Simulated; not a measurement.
All numbers below come from DFT PBE, scalar-relativistic, plane waves, PAW. Settings: cutoff 420 eV, Γ-centred meshes spaced at most about 0.3 Å⁻¹, and about 0.25 Å⁻¹ or finer for metals (2π included), Gaussian smearing. No spin polarisation in the final relaxations.

Temperature and zero-point effects are left out.

Two relaxed structures of Rb3Cu:

A.

```yaml
crystal:
  lattice:
    - [0.00000, 4.74612, 4.74612]
    - [4.74612, 0.00000, 4.74612]
    - [4.74612, 4.74612, 0.00000]
  atoms:
    - { symbol: Rb, position: [0.75000, 0.75000, 0.75000] }
    - { symbol: Rb, position: [0.25000, 0.25000, 0.25000] }
    - { symbol: Rb, position: [0.00000, 0.00000, 0.00000] }
    - { symbol: Cu, position: [0.50000, 0.50000, 0.50000] }
```

B.

```yaml
crystal:
  lattice:
    - [6.87831, 0.00000, 0.00000]
    - [0.00000, 6.87831, 0.00000]
    - [0.00000, 0.00000, 6.87831]
  atoms:
    - { symbol: Rb, position: [0.50000, 0.00000, 0.00000] }
    - { symbol: Rb, position: [0.00000, 0.50000, 0.00000] }
    - { symbol: Rb, position: [0.00000, 0.00000, 0.50000] }
    - { symbol: Cu, position: [0.00000, 0.00000, 0.00000] }
```

**Question.** Which would you expect to be lower, and how large is the difference?

**Answer.** B is lower, by 39 meV/atom. A has the BiF3 (D0_3) type, space group Fm-3m (No. 225), 53.5 Å³/atom and no gap on its mesh; B has the ReO3 type, space group Pm-3m (No. 221), 81.4 Å³/atom and no gap. Counting all near atoms (those within 1.25 times the shortest distance at each site; a plus sign parts nearer from farther groups), A has Rb 8+6, Cu 8+6 and B has Rb 2, Cu 6. The lower one is the more open, so pressure narrows the difference. Even the lower one lies +0.33 eV/atom against the reference forms of the elements (uncorrected), so neither is stable at this level. In A, Rb on a site of symmetry -43m has 4 Cu at 4.11 Å, 4 Rb at 4.11 Å and 6 Rb at 4.75 Å; around Rb on a site of symmetry m-3m lie 8 Rb at 4.11 Å and 6 Cu at 4.75 Å; around Cu lie 8 Rb at 4.11 Å and 6 Rb at 4.75 Å. In B, Rb has 2 Cu at 3.44 Å; Cu has 6 Rb at 3.44 Å. Both come from invented guesses.

Cells relaxed within their symmetry can be saddle points.

Of two of the runs behind this (PBE cell relaxation; inputs of 4 atoms), the shorter took 67 s of wall time and the longer 87 s, on one thread of Arm Neoverse V1. Launch command: `dft run input.yaml --threads 1 --pin off --max-ram 2048MiB --backend cpu --events-out ev --progress --plain --runs-dir out`. The hosts were shared with other jobs. The program was a development build.
